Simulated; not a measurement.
Computed with DFT PBE, scalar-relativistic, plane waves, PAW. Settings: cutoff 420 eV, Γ-centred meshes spaced at most about 0.3 Å⁻¹, and about 0.25 Å⁻¹ or finer for metals (2π included), Gaussian smearing. No spin polarisation.

All energies are static (0 K, no zero-point motion).

**Question.** Which of these relaxed structures of SiGe4W is the lowest in energy?
A.

```xyz
6
Lattice="4.2470 -4.3870 0.0000 4.2470 4.3870 0.0000 0.0000 0.0000 3.5145" Properties=species:S:1:pos:R:3 pbc="T T T"
Si    4.2470    0.0000    1.7572
Ge    4.2470   -2.5550    1.7572
Ge    4.2470    2.5550    1.7572
Ge    2.4808    0.0000    0.0000
Ge    6.0132    0.0000    0.0000
W     0.0000    0.0000    0.0000
```

B.

```xyz
6
Lattice="3.3805 0.0000 0.0000 -1.6902 2.9276 0.0000 0.0000 0.0000 10.8119" Properties=species:S:1:pos:R:3 pbc="T T T"
Si    0.0000    0.0000    5.4059
Ge    1.6902    0.9759    9.0492
Ge    1.6902    0.9759    3.7678
Ge    0.0000    1.9517    7.0440
Ge    0.0000    1.9517    1.7627
W     0.0000    0.0000    0.0000
```

C.

```xyz
6
Lattice="0.0000 3.7527 3.7527 3.7527 0.0000 3.7527 3.7527 3.7527 0.0000" Properties=species:S:1:pos:R:3 pbc="T T T"
Si    0.0000    0.0000    0.0000
Ge    2.8182    2.8182    2.8182
Ge    2.8182    4.6872    4.6872
Ge    4.6872    4.6872    2.8182
Ge    4.6872    2.8182    4.6872
W     5.6290    5.6290    5.6290
```

**Answer.** B. The next of these, A, lies 89 meV/atom higher. Forms: B P-3m1; A Cmmm; C F-43m. Counting Ge or Si atoms around W (for each partner element, those within 1.25 times its shortest distance or 1.15 times the sum of covalent radii, where it is the nearest in units of that sum or under 1.3): B has W 6; A has W 6; C has W 16. All come from invented guesses. The lowest form computed isn't among them: it has space group P4/mmm (No. 123), 18.6 Å³/atom and lies 53 meV/atom below the best shown. Even the lowest of the cells shown lies +0.43 eV/atom against the elements.

These runs have no spin–orbit coupling, which can matter for W. Cells relaxed within their symmetry can be saddle points. Some types were kept out of the candidates beforehand, so the set may lack a known form.
